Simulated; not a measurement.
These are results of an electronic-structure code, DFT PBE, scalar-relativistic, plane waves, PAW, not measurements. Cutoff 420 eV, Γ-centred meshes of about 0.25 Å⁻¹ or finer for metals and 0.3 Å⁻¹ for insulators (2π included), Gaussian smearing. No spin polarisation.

Temperature and zero-point effects are left out.

Two forms of Li2Si2Au3 were relaxed alike.

A.

```yaml
crystal:
  lattice:
    - [5.17290, 0.00000, 0.00000]
    - [0.00000, 4.17485, 0.00000]
    - [-1.46685, 0.00000, 5.32978]
  atoms:
    - { symbol: Li, position: [0.50000, 0.00000, 0.00000] }
    - { symbol: Li, position: [0.50000, 0.00000, 0.50000] }
    - { symbol: Si, position: [0.75596, 0.50000, 0.30000] }
    - { symbol: Si, position: [0.24404, 0.50000, 0.70000] }
    - { symbol: Au, position: [0.24860, 0.50000, 0.17698] }
    - { symbol: Au, position: [0.00000, 0.00000, 0.50000] }
    - { symbol: Au, position: [0.75140, 0.50000, 0.82302] }
```

B.

```yaml
crystal:
  lattice:
    - [-2.09853, 2.09853, 7.69711]
    - [2.09853, -2.09853, 7.69711]
    - [2.09853, 2.09853, -7.69711]
  atoms:
    - { symbol: Li, position: [0.61336, 0.61336, 0.00000] }
    - { symbol: Li, position: [0.38664, 0.38664, 0.00000] }
    - { symbol: Si, position: [0.15502, 0.15502, 0.00000] }
    - { symbol: Si, position: [0.84498, 0.84498, 0.00000] }
    - { symbol: Au, position: [0.75000, 0.25000, 0.50000] }
    - { symbol: Au, position: [0.25000, 0.75000, 0.50000] }
    - { symbol: Au, position: [0.00000, 0.00000, 0.00000] }
```

Question: Which would you expect to be lower, and how large is the difference?

Answer: A is lower, by 52 meV/atom. A has space group P2/m (No. 10), 16.4 Å³/atom and no gap on its mesh; B has space group I4/mmm (No. 139), 19.4 Å³/atom and no gap. Counting Au or Li atoms around Si (for each partner element, those within 1.25 times its shortest distance or 1.15 times the sum of covalent radii, where it is the nearest in units of that sum or under 1.3; a plus sign parts groups by distance over the sum of covalent radii), A has Si 10 and B has Si 5+4+1. The denser one is the lower, and pressure would at first widen the difference. In A, around Li on its first site lie 2 Li at 2.76 Å, 4 Au at 2.77 Å, 4 Si at 2.77 Å and 2 Au at 3.25 Å; Si is surrounded by 4 Au at 2.53–2.63 Å, 4 Li at 2.77–2.85 Å, 2 Au at 2.81–2.90 Å and 1 Si at 2.88 Å; Au on a site of symmetry m has 2 Si at 2.53–2.63 Å, 4 Li at 2.77–2.83 Å, 1 Au at 2.79 Å, 2 Si at 2.81–2.90 Å and 2 Au at 3.23 Å; 2 more sites not described. In B, Li has 4 Au at 2.97 Å, 4 Si at 3.04 Å, 4 Au at 3.44 Å, 1 Li at 3.49 Å and 1 Si at 3.57 Å; Si has 1 Au at 2.39 Å, 4 Au at 2.56 Å, 4 Li at 3.04 Å and 1 Li at 3.57 Å; around Au on a site of symmetry -4m2 lie 4 Si at 2.56 Å, 4 Au at 2.97 Å and 4 Li at 2.97 Å; 1 more site not described. Both come from trial cells of a structure search, whose lowest cell (C2/m, 17.7 Å³/atom) lies 35 meV/atom below the lower of the two.

These runs have no spin–orbit coupling, which can matter for Au. Cells relaxed within their symmetry can be saddle points. Some types were kept out of the candidates beforehand, so the set may lack a known form.

Timing: 3 of the runs behind this (PBE cell relaxation; inputs of 7 atoms) took 90 s to 3 min of wall time each, on one thread of Intel Xeon 6975P-C (Granite Rapids). Launch command: `dft run input.yaml --threads 1 --pin off --max-ram 2560MiB --backend cpu --events-out ev --progress --plain --runs-dir out`. The hosts were shared, and the program was a development build.
